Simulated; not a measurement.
Computed with DFT PBE, scalar-relativistic, plane waves, PAW. All cells share a 420 eV cutoff and Γ-centred k meshes spaced at most about 0.3 Å⁻¹ (about 0.25 or finer for metals, 2π included). Collinear spin in cells that started with moments and kept them past the coarse steps, no spin elsewhere.

All energies are static (0 K, no zero-point motion). All come from trial cells, and lower structures may exist.

Question: Order these relaxed structures of Al3Ru2 by energy, lowest first, with the energy over the lowest of them.
A.

```
Al Ru
1.0
     6.39584    0.00000    0.00000
    -3.19792    5.53896    0.00000
     0.00000    0.00000    4.53493
Al Ru
6 4
Direct
  0.40951 0.08825 0.25000
  0.32125 0.40951 0.75000
  0.91175 0.32125 0.25000
  0.59049 0.91175 0.75000
  0.67875 0.59049 0.25000
  0.08825 0.67875 0.75000
  0.00000 0.00000 0.00000
  0.00000 0.00000 0.50000
  0.33333 0.66667 0.25000
  0.66667 0.33333 0.75000
```

B.

```
Al Ru
1.0
     5.43627    0.00000    0.00000
    -2.71813    4.70794    0.00000
     0.00000    0.00000    3.89209
Al Ru
3 2
Direct
  0.50000 0.00000 0.00000
  0.00000 0.50000 0.00000
  0.50000 0.50000 0.00000
  0.33333 0.66667 0.50000
  0.66667 0.33333 0.50000
```

C.

```
Al Ru
1.0
     4.53384    0.00000    0.00000
     0.00000    4.53384    0.00000
     0.00000    0.00000    4.53384
Al Ru
3 2
Cartesian
  0.0000 2.2669 2.2669
  2.2669 0.0000 2.2669
  2.2669 2.2669 0.0000
  2.2669 2.2669 2.2669
  0.0000 0.0000 0.0000
```

D.

```
Al Ru
1.0
     4.13660    0.00000    0.00000
    -2.06830    3.58240    0.00000
     0.00000    0.00000    7.96953
Al Ru
3 2
Direct
  0.00000 0.00000 0.67433
  0.00000 0.00000 0.32567
  0.00000 0.00000 0.00000
  0.33333 0.66667 0.50000
  0.66667 0.33333 0.50000
```

Answer: A (0 meV/atom), B (85 meV/atom), D (521 meV/atom), C (569 meV/atom). Forms: A P6_3/m, no spin; B P6/mmm, no spin; D P6/mmm, no spin; C Pm-3m, moments up to 0.7 μB. Counting all near atoms (those within 1.25 times the shortest distance at each site; a plus sign parts nearer from farther groups; a slash parts the counts of unlike sites): A has Al 9, Ru 2+6/3+6; B has Al 8, Ru 6; D has Al 2/8, Ru 3+6; C has Al 2, Ru 6/12+8.

A magnetic state wasn't ruled out in cells without spin, among them P6/mmm at 23.6 Å³/atom. Another magnetic order may lie lower. Cells relaxed within their symmetry can be saddle points. Some structure types and database cells were kept out of the candidates from the start, so a known form may be missing.

Time and hardware: 4 of the runs behind this (PBE cell relaxation; inputs of 5 to 10 atoms) needed 1.7 to 3.1 min of wall time each, on one thread of Intel Xeon at 2.5 GHz (Skylake/Cascade Lake). Launch command: `dft run input.yaml --threads 1 --pin off --max-ram 2560MiB --backend cpu --events-out ev --progress --plain --runs-dir out`. The hosts were shared, so the times are rough. The program was a development build.
